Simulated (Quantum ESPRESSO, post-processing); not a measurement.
# graphene, layer by layer, part 3 of 6

Aim: screening, gap and ionisation potential of graphene against the number of layers.

Quantum ESPRESSO 7.5; plane-wave DFT, PBE, GBRV ultrasoft pseudopotentials.

So far. Step 6 (SCF with pw.x, 1 layer: field −0.1 V/Å): By band count these two levels touch or overlap: there is no gap, and they are no band edges.

**7. Potential by pp.x, 1 layer**

File n1.f1.pot.in:

```
&inputpp
  prefix = 'n1.f1'
  outdir = './out'
  filplot = 'n1.f1.pot.dat'
  plot_num = 11
/
```

On the command line:

```bash
> OMP_NUM_THREADS=1 mpirun -n 2 pp.x -in n1.f1.pot.in > n1.f1.pot.out
```

It took 0.71 s on 2 MPI ranks of Arm Neoverse V1, shared host; peak memory 0.09 GiB.

Read from the output:

```
slope of the potential above                                          : 0.1000 eV/Å
upper vacuum line continued to the top atoms, over the Fermi level    : 4.148 eV
slope of the potential below                                          : 0.09998 eV/Å
lower vacuum line continued to the bottom atoms, over the Fermi level : 4.356 eV
```

The slope in the vacuum is 0.100 eV/Å for an applied 0.10 V/Å, as it should be.

**8. Band structure, 1 layer: no field**

A bands run reads the converged density and follows the path given under K_POINTS.

File n1.f0.bands.in:

```
&control
  prefix = 'n1.f0.bands'
  outdir = './out'
  pseudo_dir = './pseudo'
  calculation = 'bands'
  tefield = .true.
  dipfield = .true.
/
&system
  ibrav = 0
  nat = 2
  ntyp = 1
  ecutwfc = 40
  ecutrho = 200
  occupations = 'smearing'
  smearing = 'fd'
  degauss = 0.004
  edir = 3
  emaxpos = 0.97
  eopreg = 0.04
  eamp = 0.0
  nbnd = 8
/
&electrons
  conv_thr = 1e-07
  mixing_beta = 0.4
  electron_maxstep = 120
  mixing_mode = 'local-TF'
/
ATOMIC_SPECIES
  C   12.0110  c_pbe_v1.2.uspp.F.UPF
CELL_PARAMETERS angstrom
  2.46556155000000 0.00000000000000 0.00000000000000
  -1.23278077500000 2.13523893700000 0.00000000000000
  0.00000000000000 0.00000000000000 17.00000000000000
ATOMIC_POSITIONS crystal
  C   0.666666666700 0.333333333300 0.500000000000
  C   0.333333333300 0.666666666700 0.500000000000
K_POINTS crystal_b
4
  0.0000000000 0.0000000000 0.0000000000 12
  0.5000000000 0.0000000000 0.0000000000 12
  0.3333333333 0.3333333333 0.0000000000 12
  0.0000000000 0.0000000000 0.0000000000 1
```

On the command line:

```bash
> cp -r out/n1.f0.save out/n1.f0.bands.save
> cp out/n1.f0.xml out/n1.f0.bands.xml
> OMP_NUM_THREADS=1 mpirun -n 2 pw.x -nk 2 -in n1.f0.bands.in > n1.f0.bands.out
```

The log of the run:

```text
[banner, memory and clock lines left out]
Program PWSCF v.7.5 starts

          URL

     Presently no symmetry can be used with electric field

     Atomic positions and unit cell read from directory:
     ./out/n1.f0.bands.save/

     G-vector sticks info

     bravais-lattice index     =            0
     lattice parameter (alat)  =       4.6592  a.u.
     unit-cell volume          =     603.9595 (a.u.)^3
     number of atoms/cell      =            2
     number of atomic types    =            1
     number of electrons       =         8.00
     number of Kohn-Sham states=            8
     kinetic-energy cutoff     =      40.0000  Ry
     charge density cutoff     =     200.0000  Ry
     Exchange-correlation= SLA  PW   PBE  PBE
                           (   1   4   3   4   0   0   0)

     celldm(1)=   4.659236  celldm(2)=   0.000000  celldm(3)=   0.000000
     celldm(4)=   0.000000  celldm(5)=   0.000000  celldm(6)=   0.000000

     crystal axes: (cart. coord. in units of alat)
               a(1) = (   1.000000   0.000000   0.000000 )
               a(2) = (  -0.500000   0.866025   0.000000 )
               a(3) = (   0.000000   0.000000   6.894981 )

     reciprocal axes: (cart. coord. in units 2 pi/alat)
               b(1) = (  1.000000  0.577350 -0.000000 )
               b(2) = (  0.000000  1.154701  0.000000 )
               b(3) = (  0.000000 -0.000000  0.145033 )

     PseudoPot. # 1 for C  read from file:
     ./pseudo/c_pbe_v1.2.uspp.F.UPF
     Pseudo is Ultrasoft + core correction, Zval =  4.0
     Generated by new atomic code, or converted to UPF format
     Using radial grid of  721 points,  4 beta functions with:
                l(1) =   0
                l(2) =   0
                l(3) =   1
                l(4) =   1
     Q(r) pseudized with  8 coefficients,  rinner =    1.100   1.100   1.100

     atomic species   valence    mass     pseudopotential
     C                 4.00    12.01100     C ( 1.00)

     No symmetry found

   Cartesian axes

     site n.     atom                  positions (alat units)
         1        C      tau(   1) = (   0.5000000   0.2886751   3.4474905  )
         2        C      tau(   2) = (  -0.0000000   0.5773503   3.4474905  )

     number of k points=    37  Fermi-Dirac smearing, width (Ry)=  0.0040
                       cart. coord. in units 2pi/alat
        k(    1) = (   0.0000000   0.0000000   0.0000000), wk =   0.0540541
        k(    2) = (   0.0416667   0.0240563   0.0000000), wk =   0.0540541
        k(    3) = (   0.0833333   0.0481125   0.0000000), wk =   0.0540541
        k(    4) = (   0.1250000   0.0721688   0.0000000), wk =   0.0540541
        k(    5) = (   0.1666667   0.0962250   0.0000000), wk =   0.0540541
        k(    6) = (   0.2083333   0.1202813   0.0000000), wk =   0.0540541
        k(    7) = (   0.2500000   0.1443376   0.0000000), wk =   0.0540541
        k(    8) = (   0.2916667   0.1683938   0.0000000), wk =   0.0540541
        k(    9) = (   0.3333333   0.1924501   0.0000000), wk =   0.0540541
        k(   10) = (   0.3750000   0.2165064   0.0000000), wk =   0.0540541
        k(   11) = (   0.4166667   0.2405626   0.0000000), wk =   0.0540541
        k(   12) = (   0.4583333   0.2646189   0.0000000), wk =   0.0540541
        k(   13) = (   0.5000000   0.2886751   0.0000000), wk =   0.0540541
        k(   14) = (   0.4861111   0.3127314   0.0000000), wk =   0.0540541
        k(   15) = (   0.4722222   0.3367877   0.0000000), wk =   0.0540541
        k(   16) = (   0.4583333   0.3608439   0.0000000), wk =   0.0540541
        k(   17) = (   0.4444444   0.3849002   0.0000000), wk =   0.0540541
        k(   18) = (   0.4305556   0.4089564   0.0000000), wk =   0.0540541
        k(   19) = (   0.4166667   0.4330127   0.0000000), wk =   0.0540541
        k(   20) = (   0.4027778   0.4570690   0.0000000), wk =   0.0540541
        k(   21) = (   0.3888889   0.4811252   0.0000000), wk =   0.0540541
        k(   22) = (   0.3750000   0.5051815   0.0000000), wk =   0.0540541
        k(   23) = (   0.3611111   0.5292377   0.0000000), wk =   0.0540541
        k(   24) = (   0.3472222   0.5532940   0.0000000), wk =   0.0540541
        k(   25) = (   0.3333333   0.5773503   0.0000000), wk =   0.0540541
        k(   26) = (   0.3055556   0.5292377   0.0000000), wk =   0.0540541
        k(   27) = (   0.2777778   0.4811252   0.0000000), wk =   0.0540541
        k(   28) = (   0.2500000   0.4330127   0.0000000), wk =   0.0540541
        k(   29) = (   0.2222222   0.3849002   0.0000000), wk =   0.0540541
        k(   30) = (   0.1944444   0.3367877   0.0000000), wk =   0.0540541
        k(   31) = (   0.1666667   0.2886751   0.0000000), wk =   0.0540541
        k(   32) = (   0.1388889   0.2405626   0.0000000), wk =   0.0540541
        k(   33) = (   0.1111111   0.1924501   0.0000000), wk =   0.0540541
        k(   34) = (   0.0833333   0.1443376   0.0000000), wk =   0.0540541
        k(   35) = (   0.0555556   0.0962250   0.0000000), wk =   0.0540541
        k(   36) = (   0.0277778   0.0481125   0.0000000), wk =   0.0540541
        k(   37) = (   0.0000000   0.0000000   0.0000000), wk =   0.0540541

     Dense  grid:    28957 G-vectors     FFT dimensions: (  24,  24, 150)

     Smooth grid:    20685 G-vectors     FFT dimensions: (  20,  20, 135)

     The potential is recalculated from file :
     ./out/n1.f0.bands.save/charge-density

     negative rho (up, down):  1.190E-04 0.000E+00

     Adding external electric field

     Computed dipole along edir(3) :
        Dipole                0.0000 Ry au,          0.0000 Debye
        Dipole field          0.0000 Ry au,

        Potential amp.       -0.0000 Ry
        Total length         30.8403 bohr

     Starting wfcs are    8 randomized atomic wfcs

     Band Structure Calculation
     Davidson diagonalization with overlap

     ethr =  1.25E-09,  avg # of iterations = 37.5

     End of band structure calculation

          k = 0.0000 0.0000 0.0000 (  2597 PWs)   bands (ev):

   -21.5285  -9.6431  -5.0703  -5.0703   1.2117   1.9990   2.2599   3.6898

          k = 0.0417 0.0241 0.0000 (  2613 PWs)   bands (ev):

   -21.4875  -9.5941  -5.2393  -5.1596   1.2675   2.0555   2.3168   3.7460

          k = 0.0833 0.0481 0.0000 (  2596 PWs)   bands (ev):

   -21.3647  -9.4473  -5.7203  -5.4090   1.4349   2.2247   2.4874   3.9146

          k = 0.1250 0.0722 0.0000 (  2586 PWs)   bands (ev):

   -21.1603  -9.2037  -6.4502  -5.7734   1.7140   2.5066   2.7719   4.1951

          k = 0.1667 0.0962 0.0000 (  2588 PWs)   bands (ev):

   -20.8749  -8.8650  -7.3564  -6.2017   2.1044   2.9006   3.1702   4.5868

          k = 0.2083 0.1203 0.0000 (  2586 PWs)   bands (ev):

   -20.5094  -8.4342  -8.3739  -6.6489   2.6060   3.4051   3.6821   5.0851

          k = 0.2500 0.1443 0.0000 (  2582 PWs)   bands (ev):

   -20.0650  -9.4527  -7.9155  -7.0815   3.2181   4.0116   4.3074   5.2026

          k = 0.2917 0.1684 0.0000 (  2576 PWs)   bands (ev):

   -19.5434 -10.5554  -7.4756  -7.3164   3.9392   4.0159   4.8008   5.0447

          k = 0.3333 0.1925 0.0000 (  2590 PWs)   bands (ev):

   -18.9471 -11.6540  -7.8148  -6.6492   2.8822   4.7641   5.6161   5.6932

          k = 0.3750 0.2165 0.0000 (  2574 PWs)   bands (ev):

   -18.2804 -12.7267  -8.0878  -5.9369   1.7642   5.4973   5.7832   6.5615

          k = 0.4167 0.2406 0.0000 (  2586 PWs)   bands (ev):

   -17.5523 -13.7524  -8.2876  -5.2287   0.7508   5.4500   6.7763   7.6146

          k = 0.4583 0.2646 0.0000 (  2586 PWs)   bands (ev):

   -16.7952 -14.6908  -8.4091  -4.6375  -0.0295   5.3922   7.9174   8.7670

          k = 0.5000 0.2887 0.0000 (  2572 PWs)   bands (ev):

   -16.2893 -15.2576  -8.4498  -4.3859  -0.3449   5.3720   9.0839   9.2311

          k = 0.4861 0.3127 0.0000 (  2586 PWs)   bands (ev):

   -16.2776 -15.2460  -8.5114  -4.3693  -0.3489   5.4550   9.1001   9.2483

          k = 0.4722 0.3368 0.0000 (  2582 PWs)   bands (ev):

   -16.2425 -15.2113  -8.6907  -4.3193  -0.3615   5.6989   9.1484   9.2998

          k = 0.4583 0.3608 0.0000 (  2582 PWs)   bands (ev):

   -16.1840 -15.1539  -8.9748  -4.2362  -0.3854   6.0891   9.2283   9.3854

          k = 0.4444 0.3849 0.0000 (  2570 PWs)   bands (ev):

   -16.1021 -15.0748  -9.3448  -4.1198  -0.4246   6.6050   9.3391   9.5046

          k = 0.4306 0.4090 0.0000 (  2574 PWs)   bands (ev):

   -15.9969 -14.9755  -9.7804  -3.9705  -0.4848   7.2222   9.4793   9.6566

          k = 0.4167 0.4330 0.0000 (  2562 PWs)   bands (ev):

   -15.8684 -14.8586 -10.2611  -3.7884  -0.5729   7.9149   9.5865   9.6469

          k = 0.4028 0.4571 0.0000 (  2560 PWs)   bands (ev):

   -15.7166 -14.7285 -10.7671  -3.5738  -0.6963   8.6540   9.3602   9.8385

          k = 0.3889 0.4811 0.0000 (  2558 PWs)   bands (ev):

   -15.5416 -14.5935 -11.2773  -3.3269  -0.8625   9.1194   9.4009  10.0491

          k = 0.3750 0.5052 0.0000 (  2566 PWs)   bands (ev):

   -15.3435 -14.4699 -11.7657  -3.0481  -1.0771   8.9021  10.0848  10.2710

          k = 0.3611 0.5292 0.0000 (  2546 PWs)   bands (ev):

   -15.1224 -14.3915 -12.1905  -2.7379  -1.3431   8.7360  10.4925  10.5655

          k = 0.3472 0.5533 0.0000 (  2542 PWs)   bands (ev):

   -14.8784 -14.4189 -12.4852  -2.3968  -1.6605   8.6355  10.6962  10.8238

          k = 0.3333 0.5774 0.0000 (  2559 PWs)   bands (ev):

   -14.6118 -14.6118 -12.5859  -2.0253  -2.0253   8.6033  10.8604  10.8604

          k = 0.3056 0.5292 0.0000 (  2541 PWs)   bands (ev):

   -15.3843 -14.0110 -12.3022  -2.8681  -1.1945   8.6922   9.9200  10.9963

          k = 0.2778 0.4811 0.0000 (  2557 PWs)   bands (ev):

   -16.3224 -13.3224 -11.7110  -3.8029  -0.2527   8.5378   8.6561   9.8295

          k = 0.2500 0.4330 0.0000 (  2587 PWs)   bands (ev):

   -17.2497 -12.5493 -10.9836  -4.7632   0.7896   7.1888   7.8532   8.3993

          k = 0.2222 0.3849 0.0000 (  2585 PWs)   bands (ev):

   -18.1144 -11.6968 -10.1759  -5.6973   1.9185   5.9522   6.7256   7.1137

          k = 0.1944 0.3368 0.0000 (  2593 PWs)   bands (ev):

   -18.8959 -10.7728  -9.3201  -6.5694   3.1138   4.8492   5.6480   5.9772

          k = 0.1667 0.2887 0.0000 (  2587 PWs)   bands (ev):

   -19.5840  -9.7896  -8.4460  -7.3552   3.8877   4.3472   4.6914   4.9913

          k = 0.1389 0.2406 0.0000 (  2587 PWs)   bands (ev):

   -20.1727  -8.7672  -8.0386  -7.5877   3.0715   3.8735   4.1568   5.5541

          k = 0.1111 0.1925 0.0000 (  2595 PWs)   bands (ev):

   -20.6582  -8.6086  -7.7375  -6.7857   2.4024   3.2006   3.4738   4.8855

          k = 0.0833 0.1443 0.0000 (  2589 PWs)   bands (ev):

   -21.0379  -9.0581  -6.7529  -6.0867   1.8815   2.6756   2.9427   4.3634

          k = 0.0556 0.0962 0.0000 (  2599 PWs)   bands (ev):

   -21.3101  -9.3822  -5.8974  -5.5400   1.5094   2.2999   2.5633   3.9894

          k = 0.0278 0.0481 0.0000 (  2615 PWs)   bands (ev):

   -21.4739  -9.5778  -5.2927  -5.1907   1.2861   2.0743   2.3357   3.7648

          k = 0.0000 0.0000 0.0000 (  2597 PWs)   bands (ev):

   -21.5285  -9.6431  -5.0703  -5.0703   1.2117   1.9990   2.2599   3.6898

     XML data file, pseudopotentials, collected wavefunctions

                                        0.00s GPU  (     775 calls)
```

It took 3.6 s on 2 MPI ranks; peak memory 0.1 GiB; 7 s of CPU time.

This step gave:

- dipole along the normal: 0 e·Å
- valence top, on the run's zero: -2.025 eV
- conduction bottom, on the run's zero: -2.025 eV
- gap by band count: 2.27e-6 eV

Band numbers count within the set of bands kept for display. The electronic bands at the labelled points (eV, zero at the Fermi level; # counts the bands kept):

```
  point      #1      #2     #3    #4     #5     #6     #7
      Γ   -7.62   -3.05  -3.05  3.24   4.02   4.28   5.71
halfway   -7.43   -5.89  -5.06  5.24   6.04   6.33   7.23
      M  -13.23   -6.42  -2.36  1.68   7.40  11.11  11.26
halfway  -12.83   -8.24  -1.76  1.45   9.94  11.61  11.67
      K  -12.59  -10.56   0.00  0.00  10.63  12.89  12.89
halfway   -7.76   -6.42  -5.33  5.91   6.37   6.72   7.02
      Γ   -7.62   -3.05  -3.05  3.24   4.02   4.28   5.71
```

The electronic bands as a text plot (rows in eV, shown from -8.0 to 5.7 only):

```
    5.4 |*     *****                                    **      *
    4.9 |    *****    **                          **  **  ****
    4.3 |********                                       **  *****
    3.7 |   ***         *                       **        ****
    3.1 |***                                                  ***
    2.6 |                **                   **
    2.0 |                  **               **
    1.4 |                    *********
    0.9 |                             **  **
    0.3 |                               *
   -0.3 |                               **
   -0.9 |                             **  **
   -1.4 |                           **
   -2.0 |                       ****        **
   -2.6 |                  *****              **
   -3.1 |****            **                                   ***
   -3.7 |   ***         *                       **          **
   -4.3 |    ****                                 **      **
   -4.9 |        ***  **                                ****
   -5.4 |      **   **                              ******
   -6.0 |         **  *****                           **
   -6.6 |      ***         *****                    ******
   -7.1 |   ***   **            **                **      ****
   -7.7 |***                      *                 **        ***
         Γ                   M           K                      Γ
```

By band count these two levels touch or overlap: there is no gap, and they are no band edges.

**9. Polarisability from the dipole between 0 and 0.1 V/A, 1 layer**

This step gave:

```
change of slope in the vacuum : 0.10000 eV/Å
polarisability a cell         : 0.8724 Å³
sheet polarisability 4πα/A    : 2.082 Å
```

The change of the potential energy, second field less first by z:

```
z (Å)  change of the potential energy, second field less first (eV)
  0.0                                                        -0.373
  0.5                                                        -0.696
  1.0                                                        -0.646
  1.5                                                        -0.596
  2.0                                                        -0.546
  2.5                                                        -0.496
  3.0                                                        -0.446
  3.5                                                        -0.396
  4.0                                                        -0.346
  4.5                                                        -0.296
  5.0                                                        -0.246
  5.5                                                        -0.196
  6.0                                                        -0.146
  6.5                                                       -0.0982
  7.0                                                       -0.0543
  7.5                                                       -0.0215
  8.0                                                      -0.00657
  8.5                                                             0
  9.0                                                       0.00657
  9.5                                                        0.0216
 10.0                                                        0.0547
 10.5                                                        0.0987
 11.0                                                         0.147
 11.5                                                         0.196
 12.0                                                         0.246
 12.5                                                         0.296
 13.0                                                         0.346
 13.5                                                         0.396
 14.0                                                         0.446
 14.5                                                         0.496
 15.0                                                         0.546
 15.5                                                         0.596
 16.0                                                         0.646
 16.5                                                         0.623
```

(Continued in part 4 of 6.)

[Logs are printed without paths, hosts, clocks, repeated set-up lines and the standing remarks that a program may print on its own settings, such as how far it seeks lower states.]

[Hosts, paths, dates, database ids (printed as entryN), source tags and the programs' standing remarks are cut or masked in the printed files.]

[Maps of the electrostatic potential energy from the unnamed code leave out the sawtooth potential of an applied field or a dipole correction, so their vacuum need not be flat; planar profiles and work functions include it.]
